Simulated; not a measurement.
# EuF2 (Fm-3m, relaxed from a CdCl2 start): equation of state and elastic constants

The task here is to estimate one member of a computed series from the others.

Method: DFT PBE+U (U_eff = 6 eV on Eu 4f), scalar-relativistic, plane waves, PAW.

3 further runs of the same task are left out: 2 that didn't finish, 1 set aside as unsound or not needed. Runs told in other sessions of the task aren't counted.

## The starting structure

Symmetry: Fm-3m, No. 225, cubic system. The conventional cell has a = 5.907 Å, b = 5.907 Å, c = 5.907 Å, α = 90.00°, β = 90.00°, γ = 90.00°. Eu (site symmetry m-3m) is surrounded by 8 F at 2.56 Å. Around F (site symmetry -43m) lie 4 Eu at 2.56 Å.

As a file:

```cif
data_structure
_symmetry_space_group_name_H-M 'P 1'
_symmetry_Int_Tables_number 1
_cell_length_a 4.1787
_cell_length_b 4.1787
_cell_length_c 4.1787
_cell_angle_alpha 59.936
_cell_angle_beta 59.936
_cell_angle_gamma 59.936
_cell_volume 51.52
loop_
_atom_site_label
_atom_site_type_symbol
_atom_site_fract_x
_atom_site_fract_y
_atom_site_fract_z
_atom_site_occupancy
Eu1 Eu 0.00000 0.00000 0.00000 1
F1 F 0.24989 0.24989 0.24989 1
F2 F 0.75011 0.75011 0.75011 1
```

An earlier run at PBE+U (U_eff = 6 eV on Eu 4f) left this cell at 17.174 Å³/atom and -0.01 GPa (8×8×8 mesh).

Volume factors to run: 0.980, 1.020, 0.960, 1.040, 1.070, 1.100, 0.945.

The first run:

File input.yaml:

```yaml
crystal:
  lattice:
    - [2.0733336252, 1.1970397266, 3.3906333975]
    - [-2.0733336252, 1.1970397266, 3.3906333975]
    - [0.0, -2.3940794533, 3.3906333974]
  atoms:
    - { symbol: Eu, position: [0.0, 0.0, 0.0], spin: 7.47 }
    - { symbol: F, position: [0.249889381, 0.249889381, 0.249889381] }
    - { symbol: F, position: [0.750110619, 0.750110619, 0.750110619] }
basis:
  ecutwfc: 420
  ecutrho_ratio: 4
kpoints:
  mp_grid: { grid: [8, 8, 8] }
hamiltonian:
  xc: pbe
  hubbard:
    sites:
      - { species: Eu, l: f, u_eff: 6.0, starting_ns: start.occupation_matrices }
    ns_hold: { iters: 6 }
scf:
  occupations: { method: gaussian, width: 0.05 }
  lower_state_search: "off"
output:
  forces: true
  stress: true
  eigenvalues: true
  populations: true
magnetization:
  spin_polarized: true
relax:
  f_tol: 0.01
  max_steps: 40
  cell: { stress_tol: 0.1, fix: [volume] }
```

start.occupation_matrices holds the open shells' occupation matrices from the neighbouring geometry.

Command:

```
> dft run input.yaml --threads 2 --pin off --max-ram 2662MiB --backend cpu --events-out ev --progress --plain --runs-dir out
```

Among the steps run: At 0.980 of the relaxed volume; Volume × 1.020; Scaling the volume by 0.960; Scaling the volume by 1.040; Scaling the volume by 1.070; At 1.100 of the relaxed volume; Scaling the volume by 0.945.

One of the session's tables, all rows but one given; the rest of the session is left out.

It belongs to the step «The fit». 

```
volume (Å³/atom)  energy (meV/atom)  pressure (GPa)  gap (eV)  moment of atom 1 (μB)
          16.229              11.79            4.22      2.52                   6.77
          16.487               6.04            2.93      2.52                   6.77
          16.830                  ?               ?         ?                      ?
          17.174               0.00           -0.01      2.54                   6.79
          17.517               1.35           -1.24      2.56                   6.79
          17.861               5.26           -2.35      2.57                   6.80
          18.376              15.20           -3.79      2.59                   6.81
          18.891              29.35           -5.00      2.62                   6.82
```

Q: Estimate the row for volume (Å³/atom) = 16.830 from the others.

Worked estimate for «energy (meV/atom)». A straight line through the neighbours (16.487, 6.04) and (17.174, 0.00) gives 6.04 + (0.00 − 6.04) × (16.830 − 16.487) / (17.174 − 16.487) = 3.02; a parabola fitted to 4 rows on both sides gives 1.49.

The run gave: energy (meV/atom): 1.47; pressure (GPa): 1.38; gap (eV): 2.53; moment of atom 1 (μB): 6.78. In «energy (meV/atom)» the line misses by +1.55 and the parabola by +0.02.

To keep in mind: Warnings in the runs' records: stability check not made.

Timing: 9 of the runs behind this (inputs of 3 atoms) needed 15 s to 2.9 min of wall time each (median 17 s), on 2 threads of Arm Neoverse V1. Among them: PBE+U fixed-volume relaxation (7 runs), 15 to 18 s each; PBE+U elastic-constant run, 2.9 min. Each time covers all that its run computed. The hosts were shared, so the times are rough. The program was a development build.
